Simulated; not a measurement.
The calculation used DFT PBE, scalar-relativistic, plane waves, PAW, and for the lanthanide a 4f-in-core norm-conserving potential. Settings: cutoff 660 eV, Γ-centred meshes spaced at most about 0.3 Å⁻¹, and about 0.25 Å⁻¹ or finer for metals (2π included), Gaussian smearing. No spin polarisation.

Temperature and zero-point effects are left out.

Two forms of NdSb were relaxed alike.

A.

```yaml
crystal:
  lattice:
    - [4.46891, 0.00000, 0.00000]
    - [-2.23446, 3.87019, 0.00000]
    - [0.00000, 0.00000, 7.80486]
  atoms:
    - { symbol: Nd, position: [0.00000, 0.00000, 0.50000] }
    - { symbol: Nd, position: [0.00000, 0.00000, 0.00000] }
    - { symbol: Sb, position: [0.66667, 0.33333, 0.25000] }
    - { symbol: Sb, position: [0.33333, 0.66667, 0.75000] }
```

B.

```yaml
crystal:
  lattice:
    - [0.00000, 3.19267, 3.19267]
    - [3.19267, 0.00000, 3.19267]
    - [3.19267, 3.19267, 0.00000]
  atoms:
    - { symbol: Nd, position: [0.00000, 0.00000, 0.00000] }
    - { symbol: Sb, position: [0.50000, 0.50000, 0.50000] }
```

**Question.** Which is lower in energy, and by how much?

**Answer.** B is lower, by 126 meV/atom. A has the nickel arsenide type, space group P6_3/mmc (No. 194), 33.7 Å³/atom and no gap on its mesh; B has the rock salt type, space group Fm-3m (No. 225), 32.5 Å³/atom and no gap. Counting Sb atoms around Nd (those within 1.25 times the shortest such distance or 1.15 times the sum of covalent radii, 1.27 where that leaves under three), A and B both have Nd 6. The denser one is the lower, and pressure would at first widen the difference. Origin: A, invented; B, reached from a cell as deposited in COD, among other starts.

These runs have no spin–orbit coupling, which can matter for Sb. Cells relaxed within their symmetry can be saddle points.

The lanthanide is trivalent by construction, without f bands, f moments or other valences.
